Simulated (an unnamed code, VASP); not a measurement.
One calculation of TiO, two programs

```xyz
4
Lattice="2.7083 2.7083 0.0000 -2.7083 2.7083 0.0000 0.0000 0.0000 2.7083" Properties=species:S:1:pos:R:3 pbc="T T T"
Ti    0.0000    0.0000    0.0000
Ti    0.0000    2.7083    0.0000
O     1.3542    1.3542    1.3542
O    -1.3542    1.3542    1.3542
```

The cell comes from a database or a generator and needn't be the stable form of this composition.

Alike in both runs: task single point; functional LDA; k mesh 5 × 5 × 7; occupations gaussian, width 0.05 eV; collinear spin, antiferromagnetic start.

|  | VASP | unnamed code |
| --- | --- | --- |
| version | VASP 6.6.1 | unnamed code |
| potentials or method | VASP PAW LDA potentials, release 64 (Ti_sv, O) | unnamed-code PAW |
| plane-wave cutoff (eV) | 520 | 420 |
| valence electrons in the cell | 36 | 36 |

|  | VASP | unnamed code | unnamed code less VASP |
| --- | --- | --- | --- |
| gap on the k mesh at the Fermi level (eV) | none | none | - |
| net moment per atom (μB) | 0.00 | 0.00 | 0.000 |

A gap of «none» marks a metal or a gap that the smearing closes.

Caveats: semilocal functionals often make such compounds metallic where correlation or magnetic order opens a gap, which also shifts bond lengths; the starting moments weren't kept (unnamed code).

Time and hardware:

- unnamed code: 4.3 s of wall time on 2 threads of an Arm Neoverse V2, started by `dft run input.yaml --threads 2 --pin off --max-ram 5632MiB --backend cpu --events-out ev --progress --plain --runs-dir out`.

Each time is that of a single run on a shared host, so it is rough. A time includes anything else that the run computed. The unnamed code was a development build.
